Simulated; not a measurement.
# 64-atom supercell of zincblende GaN

What do HSE06 and r²SCAN give for the perfect crystal in this cell, and at what cost?

Method: density functional theory, PAW datasets, plane waves.

## Step 1: The system as built

64 atoms (32 Ga, 32 N); a = 8.996 Å, b = 8.996 Å, c = 8.996 Å, α = 90.00°, β = 90.00°, γ = 90.00°.

Plan of the steps: (2) HSE06 single point at the Γ point alone, on 7 threads of Arm Neoverse-V2; (3) r²SCAN single point at the Γ point alone, on 7 threads of Arm Neoverse-V2.

## Step 2: HSE06 single point

Contents of in.yaml:

```yaml
crystal:
  lattice:
    - [8.996242, 0.000000, 0.000000]
    - [0.000000, 8.996242, 0.000000]
    - [0.000000, 0.000000, 8.996242]
  atoms:
    - { symbol: Ga, position: [0.000000, 0.000000, 0.000000] }
    - { symbol: Ga, position: [0.000000, 0.000000, 0.500000] }
    - { symbol: Ga, position: [0.000000, 0.500000, 0.000000] }
    - { symbol: Ga, position: [0.000000, 0.500000, 0.500000] }
    - { symbol: Ga, position: [0.500000, 0.000000, 0.000000] }
    - { symbol: Ga, position: [0.500000, 0.000000, 0.500000] }
    - { symbol: Ga, position: [0.500000, 0.500000, 0.000000] }
    - { symbol: Ga, position: [0.500000, 0.500000, 0.500000] }
    - { symbol: Ga, position: [0.250000, 0.250000, 0.000000] }
    - { symbol: Ga, position: [0.250000, 0.250000, 0.500000] }
    - { symbol: Ga, position: [0.250000, 0.750000, 0.000000] }
    - { symbol: Ga, position: [0.250000, 0.750000, 0.500000] }
    - { symbol: Ga, position: [0.750000, 0.250000, 0.000000] }
    - { symbol: Ga, position: [0.750000, 0.250000, 0.500000] }
    - { symbol: Ga, position: [0.750000, 0.750000, 0.000000] }
    - { symbol: Ga, position: [0.750000, 0.750000, 0.500000] }
    - { symbol: Ga, position: [0.250000, 0.000000, 0.250000] }
    - { symbol: Ga, position: [0.250000, 0.000000, 0.750000] }
    - { symbol: Ga, position: [0.250000, 0.500000, 0.250000] }
    - { symbol: Ga, position: [0.250000, 0.500000, 0.750000] }
    - { symbol: Ga, position: [0.750000, 0.000000, 0.250000] }
    - { symbol: Ga, position: [0.750000, 0.000000, 0.750000] }
    - { symbol: Ga, position: [0.750000, 0.500000, 0.250000] }
    - { symbol: Ga, position: [0.750000, 0.500000, 0.750000] }
    - { symbol: Ga, position: [0.000000, 0.250000, 0.250000] }
    - { symbol: Ga, position: [0.000000, 0.250000, 0.750000] }
    - { symbol: Ga, position: [0.000000, 0.750000, 0.250000] }
    - { symbol: Ga, position: [0.000000, 0.750000, 0.750000] }
    - { symbol: Ga, position: [0.500000, 0.250000, 0.250000] }
    - { symbol: Ga, position: [0.500000, 0.250000, 0.750000] }
    - { symbol: Ga, position: [0.500000, 0.750000, 0.250000] }
    - { symbol: Ga, position: [0.500000, 0.750000, 0.750000] }
    - { symbol: N, position: [0.125000, 0.125000, 0.125000] }
    - { symbol: N, position: [0.125000, 0.125000, 0.625000] }
    - { symbol: N, position: [0.125000, 0.625000, 0.125000] }
    - { symbol: N, position: [0.125000, 0.625000, 0.625000] }
    - { symbol: N, position: [0.625000, 0.125000, 0.125000] }
    - { symbol: N, position: [0.625000, 0.125000, 0.625000] }
    - { symbol: N, position: [0.625000, 0.625000, 0.125000] }
    - { symbol: N, position: [0.625000, 0.625000, 0.625000] }
    - { symbol: N, position: [0.375000, 0.375000, 0.125000] }
    - { symbol: N, position: [0.375000, 0.375000, 0.625000] }
    - { symbol: N, position: [0.375000, 0.875000, 0.125000] }
    - { symbol: N, position: [0.375000, 0.875000, 0.625000] }
    - { symbol: N, position: [0.875000, 0.375000, 0.125000] }
    - { symbol: N, position: [0.875000, 0.375000, 0.625000] }
    - { symbol: N, position: [0.875000, 0.875000, 0.125000] }
    - { symbol: N, position: [0.875000, 0.875000, 0.625000] }
    - { symbol: N, position: [0.375000, 0.125000, 0.375000] }
    - { symbol: N, position: [0.375000, 0.125000, 0.875000] }
    - { symbol: N, position: [0.375000, 0.625000, 0.375000] }
    - { symbol: N, position: [0.375000, 0.625000, 0.875000] }
    - { symbol: N, position: [0.875000, 0.125000, 0.375000] }
    - { symbol: N, position: [0.875000, 0.125000, 0.875000] }
    - { symbol: N, position: [0.875000, 0.625000, 0.375000] }
    - { symbol: N, position: [0.875000, 0.625000, 0.875000] }
    - { symbol: N, position: [0.125000, 0.375000, 0.375000] }
    - { symbol: N, position: [0.125000, 0.375000, 0.875000] }
    - { symbol: N, position: [0.125000, 0.875000, 0.375000] }
    - { symbol: N, position: [0.125000, 0.875000, 0.875000] }
    - { symbol: N, position: [0.625000, 0.375000, 0.375000] }
    - { symbol: N, position: [0.625000, 0.375000, 0.875000] }
    - { symbol: N, position: [0.625000, 0.875000, 0.375000] }
    - { symbol: N, position: [0.625000, 0.875000, 0.875000] }
kpoints:
  mp_grid: { grid: [1, 1, 1] }
hamiltonian:
  xc: hse06
scf:
  occupations: { method: fermi_dirac, width: 0.01 }
output:
  forces: true
  eigenvalues: true
  populations: true
  eigenstates: { kpoints: [[0, 0, 0]], e_range: [-6.0, 6.0], localisation: true }
```

## Step 3: r²SCAN single point

Changes to in.yaml since step 2:

```diff
@@ -73,3 +73,3 @@
 hamiltonian:
-  xc: hse06
+  xc: r2scan
 scf:
```

Before running it: what results should come out? Wanted: for each run, top filled to lowest empty; energy.

The runs gave:

```
 level                     time  top filled to lowest empty (eV)  energy (eV/atom)
 HSE06  4.5 min (7 CPU threads)                             3.04        -2084.1686
r²SCAN     29 s (7 CPU threads)                             2.15        -2088.1565
```

**Reading.** At the same k points, r²SCAN gives a spacing 0.89 eV smaller than the 3.04 eV of HSE06. Against the measured gap of Ga32N32, 3.299 eV (direct; 0 K; a printed reference work, textbook), the HSE06 3.04 eV is off by -7.8 %. Other levels miss it by -35 % (r²SCAN). The calculated gaps hold no lattice vibrations or excitons. The price of HSE06 is about 9.5 times the time of r²SCAN here. With one k point the spacing samples only the states that fold onto it, so it can exceed the gap over the zone.

**Sources of the measured values.**

A printed reference work, textbook reports, for a bulk crystal of Ga32N32 at 0 K: band gap 3.299 eV (direct).
